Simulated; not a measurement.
# Band gap by rung: rocksalt alloy of MgO and ZnO (12 of 64 Mg sites exchanged), 128 atoms

Calculated with an electronic-structure code (PAW, plane waves). The quasirandom cell (share of ZnO: 0.188) was relaxed with PBEsol at the single k point (½, ½, ½) (volume and atoms (shape held); 6.3 s on NVIDIA GB300): a = 11.948 Å, b = 11.948 Å, c = 11.948 Å, α = 60.00°, β = 60.00°, γ = 60.00°. Gaps are single points on those atoms at Γ of the supercell, for fixed nuclei.

Measured:

- Zn0.19Mg0.81O: 5.5 eV, temperature not stated; optical gap from Tauc plot, x = 0.81 (Improved Open- Circuit Voltage in ZnO–PbSe Quantum Dot Solar Cells by Understanding and Reducing Losses Arising from the ZnO Conduction Band Tail, 2014)

**Question.** Estimate the gaps by PBE, r²SCAN, HSE06, HSE06 with spin–orbit coupling, their order, and how far each misses.

**Answer.** By rung:

| level of theory | gap (eV) | less 5.50 eV measured | wall time, shared host |
| --- | --- | --- | --- |
| PBE | 3.42 | -2.08 | 3.7 s on NVIDIA GB300 |
| r²SCAN | 4.17 | -1.33 | 5.5 s on NVIDIA GB300 |
| HSE06 | 5.28 | -0.22 | 33 s on NVIDIA GB300 |
| HSE06 with spin–orbit coupling | 5.28 | -0.22 | 5.4 min on NVIDIA GB300 |

HSE06 and HSE06 with spin–orbit coupling: nearest, off by 0.22 eV. The measured values are of another kind of gap or sample (direct transitions, onsets, confined or unannealed films), so the misses say little of the functionals. Films of this composition can hold two phases, and the source doesn't settle which was measured.

Only the rung that names it holds spin–orbit coupling. Temperature, zero-point motion and excitons are missing from all rungs, the cell holds one arrangement of the atoms, and its composition can differ a little from the sample's, whose structure and strain the source doesn't always state; a miss isn't the functional's alone.
